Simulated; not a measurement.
**InBiO₃: ²⁰⁹Bi NMR of the central transition**

Cell: a structure deposited in the COD, ions relaxed with PBE at fixed cell.

Space group Pna2_1 (No. 33); a = 5.9546, b = 5.6018, c = 8.3863 Å.

```csv
site,Wyckoff,site symmetry,x,y,z
In,4a,1,0.9978,0.4997,0.0167
Bi,4a,1,0.0575,0.9987,0.7893
O9,4a,1,0.2088,0.1953,0.4358
O13,4a,1,0.3407,0.6563,0.5296
O17,4a,1,0.9514,0.3850,0.7582
```

One atom of each set is listed.

The numbers come from a DFT calculation (r2SCAN, plane waves and PAW, scalar-relativistic, 500 eV cutoff, Γ-centred 4×4×3 k-points, Fermi–Dirac smearing 0.02 eV).

²⁰⁹Bi has I = 9/2 and Q = -516.0 mb (Pyykkö 2018); at 14.1 T its Larmor frequency is ν₀ = 98.2 MHz (from the bare nuclear moment; shielding lowers the observed one by a per cent or two). Only the quadrupole interaction is simulated: positions count from each site's isotropic chemical shift, and shift anisotropy, dipolar and J coupling are left out.

Question: Give C_Q, η, the quadrupolar product P_Q = |C_Q|(1 + η²/3)^½, the second-order isotropic shift and the breadth of the pattern (static powder) for each Bi site.

Answer: 

```tsv
site	first shell	C_Q (MHz)	η	P_Q (MHz)	δ_QIS (ppm)	breadth (kHz)
Bi	6 O at 2.27–2.68 Å	-219	0.82	242	-8445	6169
```

δ_QIS = −(ν_Q²/30ν₀²)[I(I+1) − 3/4](1 + η²/3) × 10⁶ ppm with ν_Q = 3|C_Q|/[2I(2I−1)]; it falls as 1/B₀² in ppm, and the breadth as 1/B₀ in kHz.

The largest force is 0.3 eV/Å, so the atoms aren't at the calculated equilibrium and relaxing them would move these values. Spin–orbit coupling is left out, which by the program's warning shifts gradients at and beside heavy atoms such as Bi by some per cent, and by up to a factor of two. Newer work puts Q(²⁰⁹Bi) near −420 mb, which would lower these couplings by about a fifth. The database positions were far from equilibrium, so the relaxed structure may not be the compound's real one.

The run took 2.5 min of wall time (2.5 min of CPU time) and 1.2 GiB at its peak, on 1 thread of Arm Neoverse V2 (aarch64; 8 cores open to the job, memory cap 3.0 GiB, no GPU), a shared host with a load of 0.3 a core.
